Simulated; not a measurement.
An input and the part of its output that reports the observables at the nuclei.

The cell is an entry of the Crystallography Open Database (COD), relaxed with PBE at fixed cell and then changed (volume scaled by 0.98, ions relaxed).

```yaml
crystal:
  lattice:
    - [-3.3473818688, 3.3473818688, 3.3473818688]
    - [3.3473818688, -3.3473818688, 3.3473818688]
    - [3.3473818688, 3.3473818688, -3.3473818688]
  atoms:
    - { symbol: Zr, position: [0.25, 0.625, 0.375] }
    - { symbol: Zr, position: [0.375, 0.25, 0.625] }
    - { symbol: Zr, position: [0.75, 0.875, 0.125] }
    - { symbol: Zr, position: [0.125, 0.75, 0.875] }
    - { symbol: Zr, position: [0.625, 0.375, 0.25] }
    - { symbol: Zr, position: [0.875, 0.125, 0.75] }
    - { symbol: "N", position: [0.1374207936, 0.1374207936, 0.1374207936] }
    - { symbol: "N", position: [0.8625792064, 0.5, 0.0] }
    - { symbol: "N", position: [0.5, 0.0, 0.3625792064] }
    - { symbol: "N", position: [0.0, 0.8625792064, 0.5] }
    - { symbol: "N", position: [0.3625792064, 0.5, 0.0] }
    - { symbol: "N", position: [0.6374207936, 0.6374207936, 0.6374207936] }
    - { symbol: "N", position: [0.0, 0.3625792064, 0.5] }
    - { symbol: "N", position: [0.5, 0.0, 0.8625792064] }
kpoints:
  mp_grid: { grid: [6, 6, 6] }
scf:
  occupations: { method: fermi_dirac, width: 0.02 }
hamiltonian:
  xc: pbe
  pseudopotentials: { kind: paw }
output:
  forces: true
  stress: true
  populations: true
  efg:
    quadrupole_moments_barn: { Zr: -0.176, "N": 0.02044 }
    contact_densities: true
  write_density: true
  write_potential: true
  elf: true
  volumetric_format: npy
relax:
  f_tol: 0.02
  max_steps: 60
```

```sh
dft run input.yaml --threads 4 --pin off --max-ram 8192MiB --backend cpu --events-out ev --progress --plain --runs-dir out
```

The run relaxes the ions first, and the block belongs to the relaxed positions.

Of the output, the block on the nuclei alone is shown; the set-up, the SCF iterations, energies, forces and stress are cut. One atom of each set with nearly equal values is shown.

```
--- PAW observables at the nuclei: V_zz in 10²¹ V/m², potentials from the cell's mean, atoms counted from 1 ---
  atom   1  Zr V_zz =    +8.498010   η = 0.0000   by run symmetry: allowed   C_q = -36.1646 MHz
            electrostatic potential = -5931.283311 V   contact ρ = 490522.268370 e/Å³
  atom   7  N  V_zz =    +0.452752   η = 0.0000   by run symmetry: allowed   C_q = +0.2238 MHz
            electrostatic potential = -524.751960 V   contact ρ = 1415.378257 e/Å³
```

The relaxation (3 steps) took 18 s of wall time (60 s of CPU time) and 0.74 GiB at its peak, on 4 threads of Intel Xeon Platinum 8259CL CPU @ 2.50GHz (Skylake/Cascade Lake) (x86_64; 16 cores open to the job, memory cap 8.0 GiB, no GPU), a shared host with a load of 0.6 a core.

Without spin–orbit coupling (the program notes it for Zr) the gradients can shift by some per cent, and by up to a factor of two, as the program warns. With a gap of 0.8 eV on this mesh, small gradients can still move by 0.1 × 10²¹ V/m² or more as the k-mesh gets denser. At this changed cell the PBE pressure is 9 GPa.
